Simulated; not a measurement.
# Sc, diamond: geometry optimisation

Theory: DFT, r2SCAN, plane waves (500 eV) with PAW, scalar-relativistic. The PAW files were generated under PBE, with cores re-solved for the functional.

k-point mesh 9×9×9, Fermi-Dirac smearing 0.1 eV, no spin polarisation. Cell and atoms relax.

Starting structure:

```yaml
crystal:
  lattice:
    - [0.0, 3.2317434665, 3.2317434665]
    - [3.2317434665, 0.0, 3.2317434665]
    - [3.2317434665, 3.2317434665, 0.0]
  atoms:
    - { symbol: Sc, position: [0.125, 0.125, 0.125] }
    - { symbol: Sc, position: [0.875, 0.875, 0.875] }
hamiltonian:
  xc: r2scan
  pseudopotentials:
    kind: paw
    paw:
      Sc: "pseudopotentials/Sc.paw"
basis:
  ecutwfc: 500
  fft_grid_basis: typed
kpoints:
  mp_grid: { grid: [9, 9, 9], shift: [0, 0, 0] }
magnetization:
  spin_polarized: false
scf:
  occupations: { method: fermi_dirac, width: 0.1 }
relax:
  max_steps: 60
  f_tol: 0.01
  cell: {}
```

**Question.** The pressure at the start is -0.5 GPa. By how much does the volume change?

**Answer.** From 33.75 to 32.11 Å³ per atom, -4.9 %. The final cell has a = 6.357 Å.

**Question.** How much energy does the relaxation gain?

**Answer.** 2.9 meV per atom.

The r2SCAN relaxation behind this (2 atoms in its input) needed 38 s of wall time on one thread of Intel Xeon Platinum 8259CL (Skylake/Cascade Lake). Launch command: `dft run input.yaml --threads 1 --pin off --max-ram 3584MiB --backend cpu --events-out ev --progress --plain --runs-dir out`. The host was shared with other jobs. The program was a development build.
